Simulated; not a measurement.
Free-standing sheet of GdN, relaxed with PBE+D3(BJ):

```
Gd N
1.0
     3.84576    0.00000    0.00000
    -1.92288    3.33053    0.00000
     0.00000    0.00000   28.00000
Gd N
1 1
Cartesian
  0.0000 2.2204 14.0000
  1.9229 1.1102 14.0000
```

All runs: unnamed code, plane waves and PAW. First level: PBE+D3(BJ), scalar-relativistic. Plane waves to 420 eV, a k mesh through Γ of 12×12×1 on the computed 2-atom cell and Gaussian smearing (0.02 eV); collinear spin with starting moments 7.4 0.0 μB. No periodic images along c.

| Property | Result |
| --- | --- |
| Band gap on the sampled k points | 0.30 eV |
| Least direct gap | 1.33 eV |
| Ionisation potential from the Kohn-Sham band edge | 2.78 eV |
| Electron affinity from the Kohn-Sham band edge | 2.47 eV |
| Moment | 7.00 μB per cell |

Question: What does PBE+D3(BJ) with spin-orbit coupling give at the same atoms (12×12×1 mesh, 420 eV, moments along c)?

Answer: Band gap on the sampled k points 0.08 eV; least direct gap 1.33 eV; ionisation potential from the Kohn-Sham band edge 2.55 eV; electron affinity from the Kohn-Sham band edge 2.48 eV.

The easy axis wasn't searched, and levels with spin-orbit coupling depend on the moments' direction.

Without a Hubbard U the f levels lie too near the Fermi level, so gaps, band edges and the localisation of f electrons are unreliable. The sheet is a generated trial structure of the honeycomb type, which may not exist. Gaps are read on the k points sampled, so a band crossing between them can be missed.

Spin-orbit coupling narrows the gap by 0.23 eV: against the vacuum the valence top moves by +0.22 eV and the conduction bottom by 0.00 eV.

Wall times with 2 atoms in the input: PBE+D3(BJ) single point, 55 s; PBE+D3(BJ) single point with spin-orbit coupling, 2.2 min. They ran on 4 threads of Arm Neoverse V1. Launch command: `dft run input.yaml --threads 4 --pin off --max-ram 10240MiB --backend cpu --events-out ev --progress --plain --runs-dir out`. The times give a sense of scale, and aren't a controlled comparison. The hosts were shared with other jobs. The program was a development build.
